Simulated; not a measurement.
# Relaxing palladium (diamond)

The calculation used an electronic-structure code, DFT, BLYP, plane waves (420 eV) with PAW, scalar-relativistic. (PAW data from PBE, frozen cores regenerated.)

k-point mesh 10×10×10, Fermi-Dirac smearing 0.05 eV, starting moments 0.50 ×2 μB. Cell and atoms relax.

Starting structure:

```yaml
crystal:
  lattice:
    - [0.0, 2.7082278367, 2.7082278367]
    - [2.7082278367, 0.0, 2.7082278367]
    - [2.7082278367, 2.7082278367, 0.0]
  atoms:
    - { symbol: Pd, position: [0.125, 0.125, 0.125], spin: 0.5 }
    - { symbol: Pd, position: [0.875, 0.875, 0.875], spin: 0.5 }
hamiltonian:
  xc: blyp
  pseudopotentials:
    kind: paw
    paw:
      Pd: "pseudopotentials/Pd.paw"
basis:
  ecutwfc: 420
  fft_grid_basis: typed
kpoints:
  mp_grid: { grid: [10, 10, 10], shift: [0, 0, 0] }
magnetization:
  spin_polarized: true
scf:
  occupations: { method: fermi_dirac, width: 0.05 }
relax:
  max_steps: 60
  f_tol: 0.01
  cell: {}
output:
  write_density: true
  write_potential: true
  elf: true
  volumetric_format: npy
```

What cell does the relaxation end in?

Fd-3m (spin ignored) with a = 5.930 Å; 26.06 Å³ per atom against 19.86 at the start (31.2 %).

How much energy does the relaxation gain?

459.6 meV per atom.

Which magnetic state does it end in?

ferromagnetic, net 0.44 μB per atom; moments 0.43 ×2 μB.

The BLYP relaxation behind this (2 atoms in its input) took 26 s of wall time on 2 threads (processor not recorded). The program was a development build.
